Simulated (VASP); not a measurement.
# P₄: screened Coulomb integrals of an active space by constrained RPA

P₄, molecule in box, 4 atoms in the cell. PBE, constrained RPA for the effective Coulomb interaction; PAW potentials P_GW (PBE set).

Target states: HOMO-1 to LUMO+1; Empty bands asked for: 150; Cutoff of the response function (eV): 100.

## Input

INCAR.step1:
```
ENCUT = 350
PREC = Accurate
ISMEAR = -1
SIGMA = 0.02
LASPH = True
EDIFF = 1E-7
GGA = PE
ALGO = Normal
NELM = 150
LWAVE = True
LCHARG = False
```

INCAR.step2, as INCAR.step1 but for:
```
- ALGO = Normal
- NELM = 150
+ ALGO = Exact
+ NELM = 1
+ NBANDS = 160
+ LOPTICS = True
```

INCAR.step3:
```
SYSTEM = P
ENCUT = 350
PREC = Accurate
ISMEAR = -1
SIGMA = 0.02
LASPH = .TRUE.
GGA = PE
ALGO = CRPA
NBANDS = 160
ENCUTGW = 100
PRECFOCK = Fast
LOCALIZED_BASIS = BLOCH
LWAVE = .FALSE.
LCHARG = .FALSE.
NCRPA_BANDS = 9 10 11 12
NTARGET_STATES = 9 10 11 12
```

KPOINTS:
```
k-points
0
Gamma
  1 1 1
```

POSCAR:
```
P
1.0
    7.5200000000      0.0000000000      0.0000000000
    0.0000000000      7.6700000000      0.0000000000
    0.0000000000      0.0000000000      7.3700000000
P
4
Direct
    0.3657114400      0.4876010400      0.6268114000
    0.6342885600      0.5149543600      0.5177611900
    0.4374933500      0.3583050800      0.3731886000
    0.4108843100      0.6416949200      0.3819538700
```

Commands (each step's output is kept before the next begins):
```
cat potpaw_PBE.64/P_GW/POTCAR > POTCAR
cp INCAR.step1 INCAR
mpirun -np 4 vasp_std > vasp.out
cp INCAR.step2 INCAR
mpirun -np 4 vasp_std > vasp.out
cp INCAR.step3 INCAR
mpirun -np 4 vasp_std > vasp.out
```

## Result

- Screened Coulomb integral, mean over all pairs of target states (eV): 5.23
- Bare Coulomb integral, mean over all pairs (eV): 7.37
- Screened exchange between different states, mean (eV): 0.23
- Bare exchange between different states, mean (eV): 0.46

Target levels:

| Band | Energy (eV) | Occupation |
|---|---|---|
| 9 | -4.89 | 1.00 |
| 10 | -4.86 | 1.00 |
| 11 | 0.11 | 0.00 |
| 12 | 0.12 | 0.00 |

Screened density-density integrals (eV):

| Band | 9 | 10 | 11 | 12 |
|---|---|---|---|---|
| 9 | 5.75 | 5.34 | 5.14 | 5.23 |
| 10 | 5.34 | 5.77 | 5.13 | 5.13 |
| 11 | 5.14 | 5.13 | 5.19 | 4.83 |
| 12 | 5.23 | 5.13 | 4.83 | 5.34 |

Screened exchange integrals (eV):

| Band | 9 | 10 | 11 | 12 |
|---|---|---|---|---|
| 9 | 5.75 | 0.21 | 0.27 | 0.36 |
| 10 | 0.21 | 5.77 | 0.24 | 0.19 |
| 11 | 0.27 | 0.24 | 5.19 | 0.12 |
| 12 | 0.36 | 0.19 | 0.12 | 5.34 |

Bare density-density integrals (eV):

| Band | 9 | 10 | 11 | 12 |
|---|---|---|---|---|
| 9 | 8.37 | 7.71 | 7.21 | 7.34 |
| 10 | 7.71 | 8.40 | 7.18 | 7.19 |
| 11 | 7.21 | 7.18 | 7.21 | 6.58 |
| 12 | 7.34 | 7.19 | 6.58 | 7.47 |

Limits: another level lies only 0.07 eV from the targets, so small changes of the settings can swap it in; the molecule sits in a small periodic box, whose images bear on all the integrals, and no larger one was tried.

VASP 6.6.1 took 247 s on 4 cores (Intel Xeon 6975P-C (Granite Rapids)), a shared host.
